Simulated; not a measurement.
# A Mg vacancy in antifluorite Mg2Si, 95 atoms, charge −2

All numbers come from an electronic-structure code (PAW, plane waves, no spin–orbit coupling) at the single k point (¼, ¼, ¼) without its symmetry partners. The atoms were relaxed with PBEsol in a fixed cell; other functionals are single points on those atoms unless said otherwise. The valence top and gap of the host come from its small cell on a dense mesh, with the band extrema sought between the mesh points, lined up by the mean potential, PBEsol gap 0.11 eV, HSE06 gap 0.56 eV. The charge correction uses an assumed dielectric constant of 19.

Cell: a = 12.649 Å, b = 12.649 Å, c = 12.649 Å, α = 90.00°, β = 90.00°, γ = 90.00°.

Nearest atoms after relaxation, from the placed atom (for vacancies from the middle of the vacant sites): Si at 2.84 Å, Si at 2.85 Å, Si at 2.85 Å, Si at 2.85 Å, Mg at 2.96 Å, Mg at 2.96 Å, Mg at 2.96 Å, Mg at 2.97 Å.

Chemical potentials μ are those of reference phases of the elements at zero temperature by the same functional (the usual solids, diamond for C, grey Sn, and the molecules H2, N2, O2, F2, Cl2, Br2 and S8).

```tsv
functional	E(defect) − E(host) − Σ nμ + q·E_VBM (eV)	monopole (eV)	alignment (eV)	formation energy at E_F = VBM (eV)	moment (μB)	wall time, shared host
PBEsol	1.41	0.34	0.05	1.80	0 (no spin)	4.2 s on NVIDIA GB200 (relaxation)
```

Problem. Estimate the formation energy and moment that HSE06 gives on these atoms.

Solution. 2.30 eV at E_F = VBM (1.90 eV before the monopole term 0.34 eV and the alignment 0.06 eV), moment 0 (no spin).

Problem. How does the monopole term follow by hand for this cubic cell?

Solution. q²·α·e²/(4πε₀)/(2εL) with the Madelung constant α = 2.837 and e²/4πε₀ = 14.40 eV·Å: 4 × 2.837 × 14.40 / (2 × 19 × 12.649) = 0.34 eV.

HSE06 one-electron levels near the gap (the ten most localised at most), from the host's valence top, not corrected for the charge's images:

```csv
level (eV),spin,filling,atoms sharing it,element of the atom with most weight
-0.23,both,2.00,59.5,spread
-0.23,both,2.00,59.5,spread
0.82,both,0.00,85.5,spread
0.82,both,0.00,85.6,spread
0.85,both,0.00,85.7,spread
```

All elements are taken at their own reference at once; growth conditions shift these energies, within the limits that competing phases set.

One k point and a cell of this size can leave errors of several tenths of an eV in such numbers.
